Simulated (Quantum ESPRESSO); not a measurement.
Crystal: CuO.

```xyz
2
Lattice="2.5526 0.0000 0.0000 0.0000 2.5526 0.0000 0.0000 0.0000 2.5526" Properties=species:S:1:pos:R:3 pbc="T T T"
Cu    0.0000    0.0000    0.0000
O     1.2763    1.2763    1.2763
```

Measurements of this composition are mostly on another form, of space group No. 15.

Base run:

- Program: Quantum ESPRESSO 7.5
- Functional: PBEsol
- Potentials or basis: SSSP 1.3 efficiency PBE
- Cutoff: 748 eV
- Density cutoff: 5987 eV
- k mesh: 10 × 10 × 10
- Occupations: fermi-dirac, width 0.05 eV
- Spin: no spin polarisation
- Hubbard terms: Cu d U = 8 eV

Its results: band gap on the k mesh none (metal or under the smearing width); pressure 17.8 GPa.

**Question.** The run is repeated on the same cell with these changes: hubbard terms from Cu d U = 8 eV to Cu d U = 5 eV. What comes out?

**Answer.** Band gap on the k mesh none (metal or under the smearing width); pressure 14.0 GPa.

Caveats: the potentials were made for another functional, which shifts forces and pressure; an odd number of electrons without spin polarisation forces a metal; a magnetic or distorted state may lie lower; the run has no spin polarisation; U without spin polarisation on a metal has little footing.

Timing: of two timed runs behind this (PBEsol+U single point; inputs of 2 atoms), the shorter needed 28 s of wall time and the longer 33 s, on one thread of AMD EPYC 7571. Launch command: `OMP_NUM_THREADS=1 pw.x -in pw.in > pw.out`. The hosts were shared with other jobs.
